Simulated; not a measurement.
**¹¹B NMR of the central transition in B4C**

Cell: a computed structure from the Materials Project (it need not be an observed phase) whose atoms were relaxed with PBE, the cell held.

Space group R-3m:H (No. 166); a = 5.6335, c = 12.0774 Å, γ = 120.00°.

```
site  Wyckoff  site symmetry       x       y       z
  B1      18h             .m  0.6682  0.8341  0.6405
  B7      18h             .m  0.7842  0.8921  0.8861
 C13       6c             3m  0.0000  0.0000  0.6103
 C15       3b            -3m  0.0000  0.0000  0.5000
```

One atom of each set is listed; the run and its k-mesh use a cell of 15 atoms with edges of 5.18, 5.18, 5.18 Å.

Method: Kohn–Sham DFT, r2SCAN, plane waves and PAW (field gradients read without the response of the frozen cores, which leaves them typically 4 to 6 % off), scalar-relativistic, 500 eV cutoff, Γ-centred 7×7×7 k-points, Fermi–Dirac smearing 0.05 eV.

¹¹B has I = 3/2 and Q = 40.59 mb (Pyykkö 2018); at 28.2 T its Larmor frequency is ν₀ = 385.3 MHz. Only the quadrupole interaction is simulated: positions count from each site's isotropic chemical shift, and J coupling is left out, as are shift anisotropy and dipolar coupling, which fast spinning averages.

The B sites: B1 (6 atoms; 1 C at 1.66 Å, 5 B at 1.75–1.79 Å); B7 (6 atoms; 6 B at 1.71–1.82 Å).

Fitted components of the simulated spectrum:

```csv
component,|C_Q| (MHz),η
A,0.593,0.06
B,1.31,0.09
```

**Question.** Which site most likely gives which component?

**Answer.** By the calculation, A is B1, B is B7. Like point charges on the first shell alone (each adding as 1/d³) would give the same order.

The largest force is 0.4 eV/Å, so the atoms aren't at the calculated equilibrium and relaxing them would move these values.

Time and hardware: the run behind this (15 atoms in its input) took 21 s (wall time) on one thread of Intel Xeon Platinum 8488C (Sapphire Rapids), with a peak memory of 0.77 GiB. Command: `dft run input.yaml --threads 1 --pin off --max-ram 3072MiB --backend cpu --events-out ev --progress --plain --runs-dir out`. The host was shared, and the program was a development build.
